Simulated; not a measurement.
## Energy ranking of Ti2Cl structures

The calculation used DFT PBE, scalar-relativistic, plane waves, PAW. All cells share a 420 eV cutoff and Γ-centred k meshes spaced at most about 0.3 Å⁻¹ (about 0.25 or finer for metals, 2π included). Spin is collinear in cells that carry moments; the others ran without spin or lost their moments.

Energies over the elements count from the elements' standard structures at the same level (Cl₂ as a molecule), with no fitted energy shifts.

These are static total energies at zero pressure. Only the structures computed here compete, so a lower one can exist. In C2/m, P-3m1 at 17.4 Å³/atom, P4/mmm, P6/mmm at 17.8 Å³/atom an odd number of electrons in the primitive cell allows no gap without spin; a larger cell or a magnetic state could open one. The magnetic state reached may not be the lowest.

Invented guesses were relaxed alike, and ends that match in structure, energy and magnetic state were merged. ΔE counts from the first row. Coordination counts Cl atoms around Ti (those within 1.25 times the shortest such distance or 1.15 times the sum of covalent radii, 1.27 where that leaves under three; a plus sign parts nearer from farther groups; the shortest distance is added where it exceeds 1.18 times the sum of covalent radii; a slash parts the counts of unlike sites). The ends were matched against large subsets of the Crystallography Open Database and the Materials Project, so a missing match doesn't prove that a structure is unreported.

```csv
#,reached from,type and space group,atoms,Å³/atom,coordination,ΔE (meV/atom),gap on mesh (eV),moments,in databases
1,a cell proposed by chemical analogy,R-3m (No. 166),6,20.0,Ti 3/3+3 from 4.2 Å,0,0.00,none,no match
2,a cell proposed by chemical analogy,P-3m1 (No. 164),6,20.0,Ti 3/3+3 from 4.3 Å,26,0.00,none,no match
3,a cell proposed by chemical analogy,P6_3/mmc (No. 194),6,16.7,Ti 3,234,0.00,none,no match
4,Te2Au type (C2/m),C2/m (No. 12),3,17.7,Ti 2+1,297,0.00,none,no match
5,Ta2C type (P-3m1),"anti-cadmium iodide, P-3m1 (No. 164)",3,17.4,Ti 3,317,0.00,none,no match
6,Te2Ir type (P4_2/mnm),"anti-rutile, P4_2/mnm (No. 136)",6,17.1,Ti 3,622,0.00,none,no match
7,Ga2Cu type (P4/mmm),P4/mmm (No. 123),3,16.7,Ti 4,856,0.00,none,no match
8,random cell,P6/mmm (No. 191),3,17.8,Ti 3,1044,0.00,none,no match
9,SrPd2 type (Fd-3m),Fd-3m (No. 227),6,19.6,Ti 6 from 3.2 Å,1245,0.00,none,no match
10,EuGa2 type (P6/mmm),P6/mmm (No. 191),3,18.2,Ti 6,1312,0.00,"parallel, 0.7 μB",no match
```

The lowest: Space group R-3m (No. 166), trigonal, a = 3.125 Å, c = 42.591 Å. Ti on its first site has 3 Cl at 2.45 Å, 3 Ti at 2.83 Å and 6 Ti at 3.13 Å; Ti on its second site has 6 Ti at 2.83–2.88 Å and 6 Ti at 3.13 Å; Cl is surrounded by 3 Ti at 2.45 Å. Its energy over the elements is −0.75 eV/atom. Whether it is stable depends on the other phases of the system, which aren't compared here. An observed structure of this formula, if there is one, may be missing.

```xyz
6
Lattice="1.5627 0.9022 14.1970 -1.5627 0.9022 14.1970 0.0000 -1.8045 14.1970" Properties=species:S:1:pos:R:3 pbc="T T T"
Ti    0.0000    0.0000   25.0942
Ti    0.0000    0.0000   13.0717
Ti    0.0000    0.0000   17.4967
Ti    0.0000    0.0000   29.5192
Cl    0.0000    0.0000   37.6353
Cl    0.0000    0.0000    4.9556
```

The second: Space group P-3m1 (No. 164), trigonal, a = 3.107 Å, c = 14.363 Å. Ti on its first site is surrounded by 3 Cl at 2.45 Å, 3 Ti at 2.84 Å and 6 Ti at 3.11 Å; around Ti on its second site lie 12 Ti at 2.84–3.11 Å; Cl is surrounded by 3 Ti at 2.45 Å and 6 Cl at 3.11 Å. Counting Cl atoms around Ti, the first has Ti 3/3+3 from 4.2 Å and the second has Ti 3/3+3 from 4.3 Å. Cells relaxed within their symmetry can be saddle points. Some candidate types were left out of the draw beforehand, so a known form may be missing.
